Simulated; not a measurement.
HfS2, CdI2 type, relaxed with r2SCAN+rVV10 in a PAW code. The symmetry is P-3m1 (No. 164, trigonal); conventional cell a = 3.630 Å, c = 5.878 Å, 22.36 Å³ an atom. Around Hf lie 6 S at 2.54 Å; around S lie 3 Hf at 2.54 Å.

The axes x, y and z are those of this cell:
```xyz
3
Lattice="3.6303 0.0000 0.0000 -1.8151 3.1439 0.0000 0.0000 0.0000 5.8784" Properties=species:S:1:pos:R:3 pbc="T T T"
Hf    0.0000    0.0000    0.0000
S     0.0000    2.0960    1.4380
S     1.8151    1.0480    4.4403
```

Unstrained: PBE gives an indirect gap of 1.027 eV, from k = (-0.083, 0.003, 0.003) to L; the least direct gap is 1.893 eV at k = (0, 1/4, 1/4). With r2SCAN the valence top lies at k = (-0.083, 0.003, 0.003) and the conduction bottom at L, 1.345 eV higher; the smallest vertical gap, at k = (0, 1/4, 1/4), is 2.241 eV. The HSE06 gap is indirect, 1.851 eV (k = (-0.083, 0.003, 0.003) to L), below the direct gap of 2.821 eV at k = (0, 1/4, 1/4). Meshes: PBE 12×12×4, r2SCAN 12×12×4, HSE06 6×6×4. Strains are changes of length per length, and xy shears are angles. After each strain the atoms were relaxed again with r2SCAN+rVV10 within the symmetry that the strain leaves, so tilts or polar shifts that break it weren't tested; points keep the names that they have in the unstrained zone. (Simulation; spin polarisation is off.)

(1) Estimate what xy shear, engineering strain (angle) -2.5 % does to the gap.

(2) Estimate what isotropic +1.0 % on every length does to the gap.

(3) Estimate what uniaxial +4.0 % along z, other directions held does to the gap.

(4) Apply isotropic -2.0 % on every length. How far does the gap move, against the unstrained cell?

(5) For epitaxial -5.0 % in the xy plane, how far does the free direction move, and what happens to the gap?

(6) Order the strained cells by their HSE06 gap, smallest first.
A. isotropic +1.0 % on every length
B. uniaxial +4.0 % along z, other directions held
C. epitaxial -5.0 % in the xy plane
D. isotropic -2.0 % on every length
E. xy shear, engineering strain (angle) -2.5 %

Results:

(1) PBE: the gap goes from 1.027 to 0.985 eV (-0.042 eV); the L points, equivalent before, split by 67 meV, and the conduction bottom lies at those like (1/2, 1/2, 1/2); the edges go from (-0.083, 0.003, 0.003) → L to (-0.073, -0.021, 0) → L. r2SCAN: the gap goes from 1.345 to 1.299 eV (-0.046 eV); the L points, equivalent before, split by 73 meV, and the conduction bottom lies at those like (1/2, 1/2, 1/2); the edges go from (-0.083, 0.003, 0.003) → L to (-0.073, -0.021, 0) → L. HSE06: the gap goes from 1.851 to 1.802 eV (-0.049 eV); the L points, equivalent before, split by 80 meV, and the conduction bottom lies at those like (1/2, 1/2, 1/2); the edges go from (-0.083, 0.003, 0.003) → L to (-0.073, -0.021, 0) → L.

(2) PBE: the gap goes from 1.027 to 1.134 eV (+0.107 eV); the edges go from (-0.083, 0.003, 0.003) → L to (-0.109, 0.052, 0) → L. r2SCAN: the gap goes from 1.345 to 1.455 eV (+0.110 eV); the edges go from (-0.083, 0.003, 0.003) → L to (-0.109, 0.052, 0) → L. HSE06: the gap goes from 1.851 to 1.973 eV (+0.122 eV); the edges go from (-0.083, 0.003, 0.003) → L to (-0.109, 0.052, 0) → L.

(3) PBE: the gap goes from 1.027 to 1.160 eV (+0.133 eV); the edges go from (-0.083, 0.003, 0.003) → L to Γ → L. r2SCAN: the gap goes from 1.345 to 1.501 eV (+0.156 eV); the edges go from (-0.083, 0.003, 0.003) → L to Γ → L. HSE06: the gap goes from 1.851 to 1.994 eV (+0.143 eV); the edges go from (-0.083, 0.003, 0.003) → L to Γ → L.

(4) PBE: the gap goes from 1.027 to 0.771 eV (-0.256 eV); the edges go from (-0.083, 0.003, 0.003) → L to (-0.057, 0.026, 0) → L. r2SCAN: the gap goes from 1.345 to 1.081 eV (-0.264 eV); the edges go from (-0.083, 0.003, 0.003) → L to (-0.057, 0.026, 0) → L. HSE06: the gap goes from 1.851 to 1.558 eV (-0.293 eV); the edges go from (-0.083, 0.003, 0.003) → L to (-0.057, 0.026, 0) → L.

(5) The normal strain at zero normal stress is +1.99 %, 0.40 of the in-plane strain with the sign turned. PBE: the gap goes from 1.027 to 0.356 eV (-0.671 eV); the edges go from (-0.083, 0.003, 0.003) → L to Γ → L. r2SCAN: the gap goes from 1.345 to 0.663 eV (-0.682 eV); the edges go from (-0.083, 0.003, 0.003) → L to Γ → L. HSE06: the gap goes from 1.851 to 1.092 eV (-0.759 eV); the edges go from (-0.083, 0.003, 0.003) → L to Γ → L.

(6) C (1.09 eV), D (1.56 eV), E (1.80 eV), A (1.97 eV), B (1.99 eV).

No spin-orbit coupling is included; it can move band edges with weight on the heavy atoms by tenths of an eV.

Where an edge lies off the special points, it is a point of the mesh or the k point where a search put PBE's edge or least direct gap, reused for the other functionals, whose own edges may lie a little apart.

Coordinates of k points refer to the reciprocal vectors of the primitive cell of the runs.

The meshes of the hybrids are coarse, so their gaps aren't converged to the digits shown.

Wall time of the runs with 3 atoms in the input: PBE single point (6 runs), 1.8 to 7.1 s each; r2SCAN single point (6 runs), 4.5 to 17 s each; HSE06 single point (6 runs), 54 to 94 s each. They ran on 4 threads of Arm Neoverse V1. Launch command: `dft run input.yaml --threads 4 --pin off --max-ram 4608MiB --backend cpu --events-out ev --progress --plain --runs-dir out`. This isn't a like-for-like benchmark. The hosts were shared with other jobs. The program was a development build.
